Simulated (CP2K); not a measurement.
Crystal: BeTe.

```
Be Te
1.0
     3.79053    0.00000    0.00000
     1.89527    3.28270    0.00000
     1.89527    1.09423    3.09496
Be Te
1 1
Direct
  0.50000 0.50000 0.50000
  0.00000 0.00000 0.00000
```

The cell was built by a generator and needn't be a form met in nature.

```yaml
Program: CP2K 2026.2
Task: single point
Functional: PBE
Potentials_or_basis: POTENTIAL_UZH Be GTH-PBE-q4, Te GTH-PBE-q6; TZVP-MOLOPT-PBE-GTH basis
Density_cutoff: 11565 eV
k_mesh: 9 × 9 × 9
Occupations: fermi-dirac, width 0.05 eV
Spin: no spin polarisation
```

On this cell: pressure 1.5 GPa; largest force zero by symmetry; band gap on the k mesh none (metal or under the smearing width).

The same run follows on a disturbed copy (atoms moved at random, drawn with an rms of 0.05 Å):

```
Be Te
1.0
     3.79053    0.00000    0.00000
     1.89527    3.28270    0.00000
     1.89527    1.09423    3.09496
Be Te
1 1
Direct
  0.49474 0.49301 0.49218
  0.00466 0.00394 0.00198
```

Task: What does the disturbed cell give?

Result: The energy (extrapolated to zero smearing) moves by -0.9 meV/atom; pressure 1.7 GPa; largest force 0.038 eV/Å; band gap on the k mesh none (metal or under the smearing width).

Forces on the atoms (eV/Å):
```
Be  -0.031 -0.019 -0.013
Te   0.031  0.019  0.012
```

Stress tensor (GPa, compression positive):
```
1.70 0.05 0.02
0.05 1.67 0.02
0.02 0.02 1.65
```

Caveats: the basis of atomic orbitals isn't converged, which shifts pressures, moduli and gaps.

Timing: of two timed runs behind this (PBE single point; inputs of 2 atoms), the shorter took 29 s of wall time and the longer 41 s, on one thread of Arm Neoverse N1. Launch command: `OMP_NUM_THREADS=1 cp2k.psmp -i bete_scf.inp -o bete_scf.out`. The hosts were shared with other jobs.
